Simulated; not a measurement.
Method: DFT PBE, scalar-relativistic, plane waves, PAW. Cutoff 420 eV, Γ-centred meshes of about 0.25 Å⁻¹ or finer for metals and 0.3 Å⁻¹ for insulators (2π included), Gaussian smearing. No spin polarisation.

All energies are static (0 K, no zero-point motion).

Two relaxed structures of Hf4Te:

A.

Space group P4/nbm:1 (No. 125). a = 6.540 Å, b = 6.540 Å, c = 5.511 Å, α = 90.00°, β = 90.00°, γ = 90.00°
```json
{"atom": "Hf", "site": "8m", "symmetry": "..m", "x": "0.6524", "y": "0.8476", "z": "0.2764"}
{"atom": "Te", "site": "2a", "symmetry": "422", "x": "0.5000", "y": "0.5000", "z": "0.0000"}
```

B.

Space group P-3m1 (No. 164). a = 3.416 Å, b = 3.416 Å, c = 11.550 Å, α = 90.00°, β = 90.00°, γ = 120.00°
| atom | site | symmetry | x | y | z |
| --- | --- | --- | --- | --- | --- |
| Hf | 2d | 3m. | 0.6667 | 0.3333 | 0.8103 |
| Hf | 2d | 3m. | 0.6667 | 0.3333 | 0.3919 |
| Te | 1a | -3m. | 0.0000 | 0.0000 | 0.0000 |

Task: Which is lower in energy, and by how much?

Result: A is lower, by 16 meV/atom. A has space group P4/nbm (No. 125), 23.6 Å³/atom and no gap on its mesh; B has space group P-3m1 (No. 164), 23.3 Å³/atom and no gap. Counting Hf atoms around Te (those within 1.25 times the shortest such distance or 1.15 times the sum of covalent radii), A has Te 8 and B has Te 6. In A, Hf is surrounded by 1 Hf at 2.82 Å, 2 Te at 2.91 Å, 3 Hf at 3.05–3.17 Å and 7 Hf at 3.51–3.64 Å; Te is surrounded by 8 Hf at 2.91 Å. In B, Hf on its first site has 3 Te at 2.95 Å, 3 Hf at 3.06 Å and 6 Hf at 3.42 Å; Hf on its second site has 6 Hf at 3.06–3.18 Å and 6 Hf at 3.42 Å; around Te lie 6 Hf at 2.95 Å and 6 Te at 3.42 Å. Both come from trial cells of a structure search, whose lowest cell (P4/nmm, 24.3 Å³/atom) lies 97 meV/atom below the lower of the two.

For metals, differences of a few meV/atom aren't resolved. These runs have no spin–orbit coupling, which can matter for Hf and Te. Cells relaxed within their symmetry can be saddle points. Some candidate types were left out of the draw beforehand, so a known form may be missing.

Run times: 3 of the runs behind this (PBE cell relaxation; inputs of 5 to 10 atoms) needed 2 to 9.7 min of wall time each, on one thread of Intel Xeon at 2.7 GHz. Launch command: `dft run input.yaml --threads 1 --pin off --max-ram 2560MiB --backend cpu --events-out ev --progress --plain --runs-dir out`. The hosts were shared with other jobs. The program was a development build.
